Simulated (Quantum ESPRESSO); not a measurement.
GaAs:

```xyz
2
Lattice="5.4563 0.0000 0.0000 0.0000 2.4543 2.0772 0.0000 -2.4543 2.0772" Properties=species:S:1:pos:R:3 pbc="T T T"
Ga    0.0000    0.0000    0.5733
As    0.0000    0.0000    2.8843
```

The cell was built by a generator and needn't be a form met in nature.

- Program: Quantum ESPRESSO 7.5
- Task: single point
- Functional: PBE
- Potentials or basis: SSSP 1.3 efficiency PBE
- Cutoff: 952 eV
- Density cutoff: 7619 eV
- k mesh: 5 × 8 × 8
- Occupations: fermi-dirac, width 0.05 eV
- Spin: no spin polarisation

On this cell: pressure 39.1 GPa; largest force 12.829 eV/Å; band gap on the k mesh none (metal or under the smearing width).

The same run follows on a disturbed copy (atoms moved at random, drawn with an rms of 0.05 Å):

```
CELL_PARAMETERS angstrom
5.45633 0.00000 0.00000
0.00000 2.45426 2.07716
0.00000 -2.45426 2.07716
ATOMIC_POSITIONS crystal
Ga 0.00793 0.13540 0.14170
As 0.00205 0.67641 0.67849
```

Problem. What does the disturbed cell give?

Solution. The energy (extrapolated to zero smearing) moves by -379.1 meV/atom; pressure 34.6 GPa; largest force 8.213 eV/Å; band gap on the k mesh none (metal or under the smearing width).

Forces in eV/Å, atoms in the order of the input:
```
Ga   0.222 -0.005  8.210
As  -0.222  0.005 -8.210
```

Stress tensor (GPa, compression positive):
```
-0.11  0.00  0.76
 0.00 22.47 -0.37
 0.76 -0.37 81.35
```

Caveats: the pressure on the cell as given is tens of GPa (some runs); this functional lacks dispersion, which binds the layers, so the pressure and a relaxed spacing across them are unreliable (some runs); forces of over 1 eV/Å show positions far from the minimum, so gaps and moduli don't describe the material at rest (some runs).

Of two timed runs behind this (PBE single point; inputs of 2 atoms), the shorter needed 2.7 min of wall time and the longer 5.4 min, on one thread of Intel Xeon Platinum 8259CL (Skylake/Cascade Lake). Launch command: `OMP_NUM_THREADS=1 pw.x -in pw.in > pw.out`. The hosts were shared with other jobs, which can slow a run.
